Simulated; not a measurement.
Level of theory: DFT PBE, scalar-relativistic, plane waves, PAW. All cells share a 420 eV cutoff and Γ-centred k meshes spaced at most about 0.3 Å⁻¹ (about 0.25 or finer for metals, 2π included). No spin polarisation.

These are static total energies at zero pressure.

Two forms of Sn3O2 were relaxed alike.

A.

```yaml
crystal:
  lattice:
    - [3.32620, 0.00000, 0.00000]
    - [-1.66310, 2.88057, 0.00000]
    - [0.00000, 0.00000, 10.30479]
  atoms:
    - { symbol: Sn, position: [0.00000, 0.00000, 0.00000] }
    - { symbol: Sn, position: [0.33333, 0.66667, 0.65562] }
    - { symbol: Sn, position: [0.66667, 0.33333, 0.34438] }
    - { symbol: O, position: [0.33333, 0.66667, 0.22657] }
    - { symbol: O, position: [0.66667, 0.33333, 0.77343] }
```

B.

```yaml
crystal:
  lattice:
    - [3.74907, 0.00000, 0.00000]
    - [0.00000, 3.74907, 0.00000]
    - [0.00000, 0.00000, 7.93952]
  atoms:
    - { symbol: Sn, position: [0.50000, 0.00000, 0.84793] }
    - { symbol: Sn, position: [0.00000, 0.50000, 0.15207] }
    - { symbol: Sn, position: [0.00000, 0.00000, 0.50000] }
    - { symbol: O, position: [0.00000, 0.00000, 0.00000] }
    - { symbol: O, position: [0.50000, 0.50000, 0.00000] }
```

**Question.** Which is lower in energy, and by how much?

**Answer.** B is lower, by 145 meV/atom. A has space group P-3m1 (No. 164), 19.7 Å³/atom and no gap on its mesh; B has space group P-4m2 (No. 115), 22.3 Å³/atom and no gap. Counting O atoms around Sn (those within 1.25 times the shortest such distance or 1.15 times the sum of covalent radii; a plus sign parts nearer from farther groups; the shortest distance is added where it is long for a bond; a slash parts the counts of unlike sites), A has Sn 3/6 from 3.0 Å and B has Sn 4/2+8 from 4.0 Å. In A, Sn on a site of symmetry -3m has 6 O at 3.02 Å and 6 Sn at 3.33 Å; Sn on a site of symmetry 3m is surrounded by 3 O at 2.27 Å; around O lie 3 Sn at 2.27 Å and 3 Sn at 3.02 Å. In B, Sn on a site of symmetry 2mm has 4 O at 2.23 Å and 2 Sn at 3.34 Å; around Sn on a site of symmetry -4m2 lie 4 Sn at 3.34 Å, 4 Sn at 3.75 Å and 2 O at 3.97 Å; around O on its first site lie 4 Sn at 2.23 Å, 4 O at 2.65 Å, 4 O at 3.75 Å and 2 Sn at 3.97 Å; 1 more site not described. Both come from invented guesses. The lowest form computed isn't among them: it has space group P4/nmm (No. 129), 21.2 Å³/atom and lies 124 meV/atom below the best shown.

Weakly bound directions are ill-defined at this level, which has no dispersion term (P-3m1), and this can change margins and order among such cells. Cells relaxed within their symmetry can be saddle points. Some types were kept out of the candidates beforehand, so the set may lack a known form.

B is best read as litharge-like SnO layers separated by square sheets of tin with no close oxygen. Its oxygen atoms each have four Sn neighbours at 2.23 Å, whereas those in A have only three at 2.27 Å, the next three at 3.02 Å being too far for ordinary bonds. The fuller Sn–O bonding probably accounts for most of B's advantage, which comes despite its larger volume per atom, so denser packing does not decide the order.

Formally, both cells hold two Sn(II) for each Sn(0). The oxide part can keep its lone pairs, while the surplus tin retains valence electrons in extended Sn–Sn contacts. This suggests that the missing gap stems largely from broad Sn 5p bands of the tin sheets, not from the oxide layers.

B is therefore the better of these two arrangements but not the ground state of the composition, since the P4/nmm form lies well below it. Whether any of these forms would resist separation into SnO and metallic tin remains untested.
